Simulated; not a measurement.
Level of theory: DFT PBE, scalar-relativistic, plane waves, PAW. All cells share a 420 eV cutoff and Γ-centred k meshes spaced at most about 0.3 Å⁻¹ (about 0.25 or finer for metals, 2π included). No spin polarisation in the final relaxations.

Temperature and zero-point effects are left out. All come from trial cells, and lower structures may exist.

Problem. Which of these relaxed structures of Ti₂SnTe₃ is the lowest in energy?
A. Space group P6/mmm (No. 191), hexagonal, a = 7.366 Å, c = 3.572 Å. Ti has 6 Te at 2.78 Å; Sn has 2 Sn at 3.57 Å and 12 Te at 4.09 Å; around Te lie 4 Ti at 2.78 Å, 6 Te at 3.57–3.68 Å and 4 Sn at 4.09 Å.
B. Space group I4/mmm (No. 139), tetragonal, a = 4.280 Å, c = 19.959 Å. Ti has 4 Te at 2.75 Å and 4 Ti at 3.03 Å; Sn is surrounded by 4 Te at 3.03 Å and 2 Te at 3.26 Å; Te on a site of symmetry 4mm is surrounded by 4 Ti at 2.75 Å and 1 Sn at 3.26 Å; Te on a site of symmetry 4/mmm has 4 Sn at 3.03 Å.
C. Space group P-6m2 (No. 187), hexagonal, a = 5.334 Å, c = 6.130 Å. Ti is surrounded by 1 Ti at 2.61 Å, 3 Sn at 3.34 Å, 3 Te at 3.34 Å, 1 Ti at 3.52 Å and 6 Te at 3.55 Å; around Sn lie 5 Te at 3.06–3.08 Å and 6 Ti at 3.34 Å; Te on its first site has 2 Sn at 3.06 Å, 3 Te at 3.08 Å and 6 Ti at 3.55 Å; Te on its second site has 2 Te at 3.06 Å, 3 Sn at 3.08 Å and 6 Ti at 3.34 Å; 1 more site not described.

Solution. B. It has space group I4/mmm (No. 139); the next, A, with space group P6/mmm (No. 191), lies 217 meV/atom higher. Counting Te atoms around Sn and Ti (those within 1.25 times the shortest such distance or 1.15 times the sum of covalent radii, 1.27 where that leaves under three; the shortest distance is added where it exceeds 1.18 times the sum of covalent radii), the lowest has Ti 4, Sn 6 and the next has Ti 6, Sn 12 from 4.1 Å.

These runs have no spin–orbit coupling, which can matter for Te. A magnetic state wasn't ruled out in cells without spin, among them P6/mmm. Cells relaxed within their symmetry can be saddle points. Some candidate types were left out of the draw beforehand, so a known form may be missing.

Timing: 3 of the runs behind this (PBE cell relaxation; inputs of 6 atoms) took 1.7 to 11 min of wall time each, on one thread of Intel Xeon at 2.5 GHz (Skylake/Cascade Lake). Launch command: `dft run input.yaml --threads 1 --pin off --max-ram 2560MiB --backend cpu --events-out ev --progress --plain --runs-dir out`. The hosts were shared, and the program was a development build.
